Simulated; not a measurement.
Method: DFT PBE, scalar-relativistic, plane waves, PAW. All cells share a 420 eV cutoff and Γ-centred k meshes spaced about 0.3 Å⁻¹ or finer (0.25 for metals, 2π included). Collinear spin where magnetic atoms keep a moment.

These are static total energies at zero pressure.

Two forms of Cs4Al3Os were relaxed alike.

A. (ferromagnetic moments up to 0.7 μB)

```xyz
8
Lattice="4.6437 0.0000 0.0000 0.0000 6.0788 0.0000 0.0000 0.0000 12.6535" Properties=species:S:1:pos:R:3 pbc="T T T"
Cs    2.3219    3.0394   10.4992
Cs    2.3219    0.0000    4.6481
Cs    0.0000    0.0000    8.1837
Cs    0.0000    3.0394    1.9952
Al    2.3219    0.0000    0.4743
Al    0.0000    0.0000   12.1660
Al    0.0000    3.0394    5.9886
Os    2.3219    3.0394    6.6589
```

B. (ferromagnetic moments up to 0.8 μB)

```xyz
8
Lattice="6.4987 0.0000 0.0000 -3.2494 5.6281 0.0000 0.0000 0.0000 9.8749" Properties=species:S:1:pos:R:3 pbc="T T T"
Cs    3.2494    1.8760    4.0719
Cs    3.2494    1.8760    8.5361
Cs    0.0000    3.7520    5.8030
Cs    0.0000    3.7520    1.3388
Al    0.0000    0.0000    0.0000
Al    0.0000    0.0000    7.3471
Al    0.0000    0.0000    2.5278
Os    0.0000    0.0000    4.9374
```

Question: Which would you expect to be lower, and how large is the difference?

Answer: A is lower, by 25 meV/atom. A has space group Pmm2 (No. 25), 44.6 Å³/atom and no gap on its mesh; B has space group P-3m1 (No. 164), 45.1 Å³/atom and no gap. Counting all near atoms (those within 1.25 times the shortest distance at each site; a plus sign parts nearer from farther groups; a slash parts the counts of unlike sites), A has Cs 2+7/15/7+8, Al 2, Os 2 and B has Cs 13/6+7, Al 2, Os 2. Even the lower one lies +0.54 eV/atom against the reference forms of the elements (uncorrected), so neither is stable at this level. In A, around Cs on its first site lie 1 Os at 3.84 Å, 6 Al at 4.02–4.17 Å and 8 Cs at 4.47–4.75 Å; Al on its first site is surrounded by 2 Al at 2.51 Å and 7 Cs at 4.02–4.17 Å; Os is surrounded by 2 Al at 2.42 Å, 3 Cs at 3.64–3.84 Å and 4 Cs at 4.12 Å; 5 more sites not described. In B, Cs on its first site is surrounded by 3 Os at 3.85 Å, 3 Al at 4.06 Å, 3 Cs at 4.13 Å, 4 Cs at 4.46–4.64 Å and 3 Al at 4.98 Å; Al on a site of symmetry -3m is surrounded by 2 Al at 2.53 Å and 6 Cs at 3.98 Å; Os has 2 Al at 2.41 Å and 6 Cs at 3.85 Å; 2 more sites not described. Both come from trial cells of a structure search.

The k mesh leaves some 4 meV/atom of noise in the energy of each metallic cell. These runs have no spin–orbit coupling, which can matter for Os. The magnetic state reached may not be the lowest. Cells relaxed within their symmetry can be saddle points. Some structure types and database cells were kept out of the candidates from the start, so a known form may be missing.

Of two of the runs behind this (PBE cell relaxation; inputs of 8 atoms), the shorter needed 9.7 min of wall time and the longer 20 min, on 1 to 4 threads of Arm Neoverse N1. Launch command of the longer: `dft run input.yaml --threads 4 --pin off --max-ram 10240MiB --backend cpu --events-out ev --progress --plain --runs-dir out`. The hosts were shared, and the program was a development build.
